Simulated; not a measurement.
Theory: DFT PBE, scalar-relativistic, plane waves, PAW. Several structures of Cd₄Se₃S were relaxed, and the powder pattern of one of them was computed from 10° to 70° in 2θ (λ = 1.5406 Å; lines under 1 % are left out).

Cu Kα1 powder pattern (kinematic, no thermal factors).
```json
{"2θ (°)": "12.50", "relative intensity": "1"}
{"2θ (°)": "18.79", "relative intensity": "1"}
{"2θ (°)": "23.68", "relative intensity": "100"}
{"2θ (°)": "24.51", "relative intensity": "3"}
{"2θ (°)": "25.15", "relative intensity": "59"}
{"2θ (°)": "26.86", "relative intensity": "87"}
{"2θ (°)": "30.40", "relative intensity": "3"}
{"2θ (°)": "34.81", "relative intensity": "40"}
{"2θ (°)": "39.85", "relative intensity": "5"}
{"2θ (°)": "41.63", "relative intensity": "86"}
{"2θ (°)": "45.37", "relative intensity": "84"}
{"2θ (°)": "48.46", "relative intensity": "14"}
{"2θ (°)": "49.26", "relative intensity": "55"}
{"2θ (°)": "50.25", "relative intensity": "15"}
{"2θ (°)": "55.36", "relative intensity": "10"}
{"2θ (°)": "57.54", "relative intensity": "1"}
{"2θ (°)": "59.00", "relative intensity": "1"}
{"2θ (°)": "63.26", "relative intensity": "30"}
{"2θ (°)": "64.15", "relative intensity": "2"}
{"2θ (°)": "65.76", "relative intensity": "11"}
{"2θ (°)": "67.24", "relative intensity": "12"}
{"2θ (°)": "68.39", "relative intensity": "2"}
```

Question: Which structure gives it?
A.

```
Cd Se S
1.0
     4.33651    0.00000    0.00000
     0.00000    4.33651    0.00000
     0.00000    0.00000   12.23262
Cd Se S
4 3 1
Cartesian
  2.1683 0.0000 10.8179
  0.0000 2.1683 1.4147
  2.1683 0.0000 4.5463
  0.0000 2.1683 7.6863
  2.1683 2.1683 2.9795
  0.0000 0.0000 6.1163
  2.1683 2.1683 9.2531
  0.0000 0.0000 0.0000
```

B.

```
Cd Se S
1.0
     4.33486    0.00000    0.00000
    -2.16743    3.75410    0.00000
     0.00000    0.00000   14.15424
Cd Se S
4 3 1
Direct
  0.66667 0.33333 0.99217
  0.66667 0.33333 0.50239
  0.00000 0.00000 0.24737
  0.00000 0.00000 0.75754
  0.66667 0.33333 0.18220
  0.66667 0.33333 0.69206
  0.00000 0.00000 0.43708
  0.00000 0.00000 0.93919
```

C.

```
Cd Se S
1.0
     6.12794    0.00000    0.00000
     0.00000    6.12794    0.00000
     0.00000    0.00000    6.12794
Cd Se S
4 3 1
Direct
  0.75610 0.75610 0.24390
  0.75610 0.24390 0.75610
  0.24390 0.75610 0.75610
  0.24390 0.24390 0.24390
  0.00000 0.50000 0.50000
  0.50000 0.00000 0.50000
  0.50000 0.50000 0.00000
  0.00000 0.00000 0.00000
```

D.

```
Cd Se S
1.0
    -3.06429    3.06429    6.12526
     3.06429   -3.06429    6.12526
     3.06429    3.06429   -6.12526
Cd Se S
4 3 1
Direct
  0.12061 0.12061 0.48522
  0.87939 0.36461 0.00000
  0.63539 0.63539 0.51478
  0.36461 0.87939 0.00000
  0.50000 0.50000 0.00000
  0.25000 0.75000 0.50000
  0.75000 0.25000 0.50000
  0.00000 0.00000 0.00000
```

Answer: B. Its strongest line, at 2θ = 23.68°, has d = λ/(2 sin θ) = 3.754 Å and is the (1 0 0) reflection of the conventional P3m1 cell with a = 4.335 Å, c = 14.154 Å. The others have their strongest lines at 25.2° (A); 25.2° (C); 25.2° (D).

The cells needn't be stable.
